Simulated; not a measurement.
Method: DFT PBE, scalar-relativistic, plane waves, PAW. All cells share a 420 eV cutoff and Γ-centred k meshes spaced at most about 0.3 Å⁻¹ (about 0.25 or finer for metals, 2π included). Spin is collinear in cells that carry moments; the others ran without spin or lost their moments.

These are static total energies at zero pressure.

Problem. Order these relaxed structures of Ta2NbO3 by energy, lowest first, with the energy over the lowest of them.
A.
(parallel moments up to 0.7 μB)
```
CELL_PARAMETERS angstrom
4.19371 0.00000 0.00000
0.00000 4.19371 0.00000
0.00000 0.00000 4.87234
ATOMIC_POSITIONS crystal
Ta 0.00000 0.00000 0.50000
Ta 0.50000 0.50000 0.50000
Nb 0.50000 0.50000 0.00000
O 0.50000 0.00000 0.50000
O 0.00000 0.50000 0.50000
O 0.00000 0.00000 0.00000
```

B.
(no moments)
```
CELL_PARAMETERS angstrom
5.14222 0.00000 0.00000
-2.57111 4.45329 0.00000
0.00000 0.00000 3.21794
ATOMIC_POSITIONS crystal
Ta 0.33333 0.66667 0.00000
Ta 0.66667 0.33333 0.00000
Nb 0.00000 0.00000 0.00000
O 0.50000 0.00000 0.50000
O 0.50000 0.50000 0.50000
O 0.00000 0.50000 0.50000
```

Solution. B (0 meV/atom), A (402 meV/atom). Forms: B P6/mmm; A P4/mmm. Counting O atoms around Nb and Ta (those within 1.25 times the shortest such distance or 1.15 times the sum of covalent radii; a plus sign parts nearer from farther groups; the shortest distance is added where it is long for a bond; a slash parts the counts of unlike sites): B has Ta 6, Nb 12 from 3.0 Å; A has Ta 4/4+2, Nb 12 from 3.0 Å. Both come from invented guesses. The lowest form computed isn't among them: it has space group P1 (No. 1), 12.2 Å³/atom and lies 0.51 eV/atom below the best shown.

Spin–orbit coupling, which can matter for Ta, is left out. In P6/mmm an odd number of electrons in the primitive cell allows no gap without spin; a larger cell or a magnetic state could open one. A magnetic state wasn't ruled out in cells without spin, among them P6/mmm. Another magnetic order may lie lower. Cells relaxed within their symmetry can be saddle points. Some structure types and database cells were kept out of the candidates from the start, so a known form may be missing.
